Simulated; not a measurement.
Calculated quadrupolar parameters for SrH₂I₂O₇

The cell is an entry of the Crystallography Open Database (COD), its atoms then relaxed with PBE in this cell.

```
CELL_PARAMETERS angstrom
6.55058 -3.87400 0.00000
6.55058 3.87400 0.00000
-6.02012 0.00000 6.55542
ATOMIC_POSITIONS crystal
Sr 0.84686 0.15314 0.75000
Sr 0.15314 0.84686 0.25000
H 0.21419 0.72867 0.63633
H 0.27133 0.78581 0.86367
H 0.78581 0.27133 0.36367
H 0.72867 0.21419 0.13633
I 0.27925 0.34674 0.79943
I 0.65326 0.72075 0.70057
I 0.72075 0.65326 0.20057
I 0.34674 0.27925 0.29943
O 0.22756 0.40260 0.00208
O 0.59740 0.77244 0.49792
O 0.77244 0.59740 0.99792
O 0.40260 0.22756 0.50208
O 0.58601 0.25698 0.91226
O 0.74302 0.41399 0.58774
O 0.41399 0.74302 0.08774
O 0.25698 0.58601 0.41226
O 0.20955 0.07690 0.62218
O 0.92310 0.79045 0.87782
O 0.79045 0.92310 0.37782
O 0.07690 0.20955 0.12218
O 0.17029 0.82971 0.75000
O 0.82971 0.17029 0.25000
```

Atoms are numbered from 1 in the order listed; like atoms form one site, named after its first atom.

All values are calculated (DFT, r2SCAN, plane waves and PAW, scalar-relativistic, 500 eV cutoff, Γ-centred 4×4×4 k-points, Fermi–Dirac smearing 0.02 eV), not measured.

V_zz is the principal component of the electric field gradient with the largest magnitude, η = (V_xx − V_yy)/V_zz and C_Q = eQV_zz/h. Directions are in the Cartesian axes of the cell vectors above, for the atom listed; none is given where the gradient is under 0.02 or η is above 0.95.

(1) What field gradients does the calculation give at each kind of site?

Answers

(1) 

```
site  first atom                                             first shell  V_zz (10²¹ V/m²)     η  direction of V_zz (x, y, z)
  Sr           1                  7 O at 2.51–2.75 Å; also 2 O at 3.13 Å              7.92  0.03               0.99 0.00 0.16
   H           3                       1 O at 0.98 Å; also 1 O at 1.78 Å              3.38  0.12              -0.32 0.57 0.75
   I           7                                      3 O at 1.81–1.86 Å             -53.6  0.12              0.64 0.70 -0.31
 O11          11  1 I at 1.83 Å; also 2 Sr at 2.75–3.13 Å, 1 I at 2.83 Å             15.32  0.09              -0.67 0.18 0.72
 O15          15       1 I at 1.86 Å; also 1 H at 1.78 Å, 1 Sr at 2.67 Å             14.43  0.07             -0.36 0.83 -0.42
 O19          19                 1 I at 1.81 Å; also 2 Sr at 2.56–3.25 Å             14.75  0.13               0.65 0.44 0.63
 O23          23          2 H at 0.98 Å, angle 110°; also 1 Sr at 2.51 Å            -14.06  0.83               0.93 0.00 0.37
```

At O11, O15 and O19 V_zz points along its bond to I (within 3°) in each case. At H V_zz points along its bond to O (within 1°). At I V_zz stands upright on the plane through its three neighbours (within 3°).

The largest force is 0.8 eV/Å, so the atoms aren't at the calculated equilibrium and relaxing them would move these values. Without spin–orbit coupling the gradients at and beside I can be off by some per cent, at some sites by more. With these PAW files V_zz is typically within 2 to 3 % of all-electron values, but misses above 10 % occur on I. The lattice is static: at room temperature water may turn and average the couplings of its hydrogen.

The run took 3.8 min of wall time (3.8 min of CPU time) and 2.1 GiB at its peak, on 1 thread of Arm Neoverse V1 (aarch64; 8 cores open to the job, memory cap 3.0 GiB, no GPU), a shared host with a load of 0.6 a core.
